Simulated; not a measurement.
The calculation used DFT PBE, scalar-relativistic, plane waves, PAW. Cutoff 420 eV, Γ-centred meshes of about 0.25 Å⁻¹ or finer for metals and 0.3 Å⁻¹ for insulators (2π included), Gaussian smearing. No spin polarisation.

All energies are static (0 K, no zero-point motion).

Compare these two cells of MgGa2O2, each relaxed at this level.

A.

```
CELL_PARAMETERS angstrom
7.46495 0.00000 0.00000
0.00000 7.61888 0.00000
0.00000 0.00000 2.89039
ATOMIC_POSITIONS crystal
Mg 0.50000 0.50000 0.00000
Mg 0.00000 0.00000 0.00000
Ga 0.38083 0.14248 0.00000
Ga 0.61916 0.85752 0.00000
Ga 0.88084 0.35752 0.00000
Ga 0.11916 0.64248 0.00000
O 0.54447 0.68677 0.50000
O 0.45553 0.31323 0.50000
O 0.04447 0.81323 0.50000
O 0.95553 0.18677 0.50000
```

B.

```
CELL_PARAMETERS angstrom
3.33118 0.00000 0.00000
-1.66559 2.88488 0.00000
0.00000 0.00000 7.29554
ATOMIC_POSITIONS crystal
Mg 0.00000 0.00000 0.00000
Ga 0.33333 0.66667 0.61069
Ga 0.66667 0.33333 0.38931
O 0.33333 0.66667 0.85813
O 0.66667 0.33333 0.14187
```

**Question.** Which form is favoured at zero pressure, and by what margin per atom?

**Answer.** B is lower, by 150 meV/atom. A has space group Pbam (No. 55), 16.4 Å³/atom and a gap of 0.37 eV on its mesh; B has space group P-3m1 (No. 164), 14.0 Å³/atom and no gap. Counting O atoms around Ga and Mg (those within 1.25 times the shortest such distance or 1.15 times the sum of covalent radii), A has Mg 4, Ga 2 and B has Mg 6, Ga 1. The denser one is the lower, and pressure would at first widen the difference. In A, Mg is surrounded by 4 O at 2.06 Å and 2 Ga at 2.87 Å; Ga has 2 O at 2.02 Å, 3 Ga at 2.81–2.89 Å and 1 Mg at 2.87 Å; around O lie 2 Ga at 2.02 Å and 2 Mg at 2.06 Å. In B, Mg has 6 O at 2.18 Å; Ga is surrounded by 1 O at 1.81 Å; O is surrounded by 1 Ga at 1.81 Å and 3 Mg at 2.18 Å. Both come from trial cells of a structure search.

Kohn–Sham gaps at this level usually fall short of measured ones. Trial moments fell under 0.15 μB along the way in P-3m1; another start might hold them. Small gaps are read on the mesh alone, and bands can cross between its points. B has imaginary phonons (to 86i cm⁻¹), so it is a saddle point at this level. A kick in its own cell came back all the same. Other cells relaxed within their symmetry can be saddle points.

Wall-clock times, where recorded: PBE single point (2 runs, 5 atoms), 18 s each on one thread; PBE cell relaxation (2 runs, 5 to 10 atoms), 66 s to 7.4 min each on one thread; PBE phonon run, 19 min on 3 threads. They ran on Arm Neoverse V2. Launch command of the longest: `dft run input.yaml --threads 3 --pin off --max-ram 7680MiB --backend cpu --events-out ev --progress --plain --runs-dir out`. This isn't a like-for-like benchmark. The hosts were shared with other jobs. The program was a development build.
